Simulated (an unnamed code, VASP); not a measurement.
Two plane-wave programs on Li7S

INCAR

```
SYSTEM = Li7S
  PREC = Accurate
  ENCUT = 600
  EDIFF = 1E-6
  ISMEAR = 0
  SIGMA = 0.1
  LREAL = .False.
  LASPH = .True.
  NELM = 80
  ALGO = Normal
  ISIF = 3
  LWAVE = .False.
  LCHARG = .False.
  GGA = PE
  IBRION = 2
  NSW = 90
  EDIFFG = -0.04
```

KPOINTS

```
Automatic mesh
0
Gamma
  4 4 4
  0 0 0
```

Contents of POSCAR:

```
Li7S
1.0
    0.0000000000      3.6386184700      3.6386184700
    3.6386184700      0.0000000000      3.6386184700
    3.6386184700      3.6386184700      0.0000000000
Li S
7 1
Direct
    0.5000000000      0.5000000000      0.5000000000
    0.5000000000      0.0000000000      0.0000000000
    0.5000000000      0.0000000000      0.5000000000
    0.0000000000      0.5000000000      0.5000000000
    0.0000000000      0.5000000000      0.0000000000
    0.5000000000      0.5000000000      0.0000000000
    0.0000000000      0.0000000000      0.5000000000
    0.0000000000      0.0000000000      0.0000000000
```

Input for the unnamed code:

```yaml
crystal:
  lattice:
    - [0.0, 3.63861847, 3.63861847]
    - [3.63861847, 0.0, 3.63861847]
    - [3.63861847, 3.63861847, 0.0]
  atoms:
    - { symbol: Li, position: [0.5, 0.5, 0.5] }
    - { symbol: Li, position: [0.5, 0.0, 0.0] }
    - { symbol: Li, position: [0.5, 0.0, 0.5] }
    - { symbol: Li, position: [0.0, 0.5, 0.5] }
    - { symbol: Li, position: [0.0, 0.5, 0.0] }
    - { symbol: Li, position: [0.5, 0.5, 0.0] }
    - { symbol: Li, position: [0.0, 0.0, 0.5] }
    - { symbol: S, position: [0.0, 0.0, 0.0] }
basis:
  ecutwfc: 420
kpoints:
  mp_grid: { grid: [4, 4, 4] }
hamiltonian:
  xc: pbe
scf:
  occupations: { method: gaussian, width: 0.1 }
  lower_state_search: "off"
output:
  forces: true
  stress: true
  eigenvalues: true
relax:
  adjacent_minimum: "off"
  f_tol: 0.04
  max_steps: 70
  cell: { stress_tol: 0.4 }
```

Change from the starting cell: species swapped into the CuPt7 type (Fm-3m, No. 225).

Alike in both runs: task relaxation of cell and atoms; functional PBE; k mesh 4 × 4 × 4; occupations gaussian, width 0.1 eV; no spin polarisation.

```csv
,VASP,unnamed code
version,VASP 6.6.1,unnamed code
potentials or method,"VASP PAW PBE potentials, release 64 (Li_sv, S)","scalar-relativistic, plane waves, PAW"
plane-wave cutoff (eV),600,420
valence electrons in the cell,27,27
```

VASP gave:

```
gap on the k mesh at the Fermi level, each at its own relaxed structure (eV) : none
relaxed volume (Å³/atom)                                                     : 16.82
relaxed cell length with the largest relative difference (Å)                 : 5.752
energy change over the relaxation (meV/atom)                                 : -161
```

**Question.** Estimate the unnamed code's values.

**Answer.** gap on the k mesh at the Fermi level, each at its own relaxed structure (eV): none; relaxed volume (Å³/atom): 17.26; relaxed cell length with the largest relative difference (Å): 5.802; energy change over the relaxation (meV/atom): -167.

A gap of «none» marks a metal or a gap that the smearing closes.

Caveats: the k mesh is coarse (spacing up to 0.37 Å⁻¹), so the values aren't converged; the cutoff is under 1.25 times the usual one of these potentials, so pressure, stress and relaxed cells hold a basis-set (Pulay) error (VASP); the volume moved by over 15 % (VASP).

How long it took:

- unnamed code: 9.3 s of wall time on 1 thread of an Intel Xeon Platinum 8488C (Sapphire Rapids), started by `dft run input.yaml --threads 1 --pin off --max-ram 2048MiB --backend cpu --events-out ev --progress --plain --runs-dir out`.

Each run was timed once on a host shared with other jobs, which can slow it. The unnamed code's time covers its whole relaxation, of 7 steps. The unnamed code was a development build.
